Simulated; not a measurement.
## 6 guesses for MgCd2S3 and where they end

Level of theory: DFT PBE, scalar-relativistic, plane waves, PAW. All cells share a 420 eV cutoff and Γ-centred k meshes spaced about 0.3 Å⁻¹ or finer (0.25 for metals, 2π included). No spin polarisation in the final relaxations.

Each guess was relaxed in cell and atoms at zero pressure, within the symmetry of its start. Temperature and zero-point effects are left out. Coordination counts S atoms around Cd and Mg (those within 1.25 times the shortest such distance or 1.15 times the sum of covalent radii, 1.27 where that leaves under three).

```tsv
guess	made from	start group	V start (Å³/atom)	end group	V end (Å³/atom)	coordination at the end	gap on mesh (eV)	E over the lowest end (meV/atom)
1	a cell proposed by chemical analogy	I-4m2	24.0	I-4m2	25.0	Mg 4, Cd 4	1.66	4
2	a cell proposed by chemical analogy	Imm2	24.0	Imm2	25.0	Mg 4, Cd 4	1.69	3
3	a cell proposed by chemical analogy	P-3m1	19.4	P-3m1	19.8	Mg 6, Cd 6	0.92	102
4	a cell proposed by chemical analogy	P3m1	24.0	P3m1	25.0	Mg 4, Cd 4	1.53	7
5	a cell proposed by chemical analogy	Cmc2_1	24.0	Cmc2_1	25.0	Mg 4, Cd 4	1.83	0
6	a cell proposed by chemical analogy	Immm	19.4	?	?	?	?	?
```

Guess 6 as it starts:

```xyz
6
Lattice="-1.9002 2.6895 5.7057 1.9002 -2.6895 5.7057 1.9002 2.6895 -5.7057" Properties=species:S:1:pos:R:3 pbc="T T T"
Mg    0.0000    0.0000    0.0000
Cd    0.0000    0.0000    7.6080
Cd    0.0000    0.0000    3.8034
S     0.0000    2.6895    3.8034
S     1.9002    0.0000    1.9023
S     0.0000    2.6895    0.0000
```

Problem. Predict the end of this guess and its energy over the lowest end.

Solution. It ends in Mg and Cd ordered on rock salt sites, space group Immm (No. 71), with a = 3.830 Å, b = 5.412 Å, c = 11.507 Å, 19.9 Å³/atom and a gap of 0.68 eV. It lies 106 meV/atom over the lowest end, above guess 3 and so the highest of the set. Counting S atoms around Cd and Mg, this end has Mg 6, Cd 6 and the lowest (guess 5) has Mg 4, Cd 4.

```cif
data_structure
_symmetry_space_group_name_H-M 'P 1'
_symmetry_Int_Tables_number 1
_cell_length_a 6.6401
_cell_length_b 6.6401
_cell_length_c 6.6401
_cell_angle_alpha 146.479
_cell_angle_beta 131.903
_cell_angle_gamma 59.898
_cell_volume 119.24
loop_
_atom_site_label
_atom_site_type_symbol
_atom_site_fract_x
_atom_site_fract_y
_atom_site_fract_z
_atom_site_occupancy
Mg1 Mg 0.00000 0.00000 0.00000 1
Cd1 Cd 0.66763 0.66763 0.00000 1
Cd2 Cd 0.33237 0.33237 0.00000 1
S1 S 0.84061 0.34061 0.50000 1
S2 S 0.15939 0.65939 0.50000 1
S3 S 0.50000 0.00000 0.50000 1
```

The zero of energy is the elements' standard structures at the same level; no fitted shifts are applied.

Problem. Is the lowest end bound against the elements?

Solution. Yes: its formation energy is −0.918 eV/atom. Whether it is stable depends on the other phases of the system, which aren't compared here.

Kohn–Sham gaps at this level usually fall short of measured ones. The reference form of S is held partly by dispersion forces, which this level lacks. With atoms moved at random, Cmc2_1, Imm2 and I-4m2 came back. Without a clear test, and held by symmetry: P3m1, P-3m1 and Immm. A lower structure may well exist outside this small set. Some candidate types were left out of the draw beforehand, so a known form may be missing.

Timing: 12 of the runs behind this (PBE cell relaxation; inputs of 6 to 12 atoms) needed 13 s to 8.2 min of wall time each (median 71 s), on one thread of AMD EPYC (Zen 3). Launch command: `dft run input.yaml --threads 1 --pin off --max-ram 2560MiB --backend cpu --events-out ev --progress --plain --runs-dir out`. The hosts were shared with other jobs. The program was a development build.
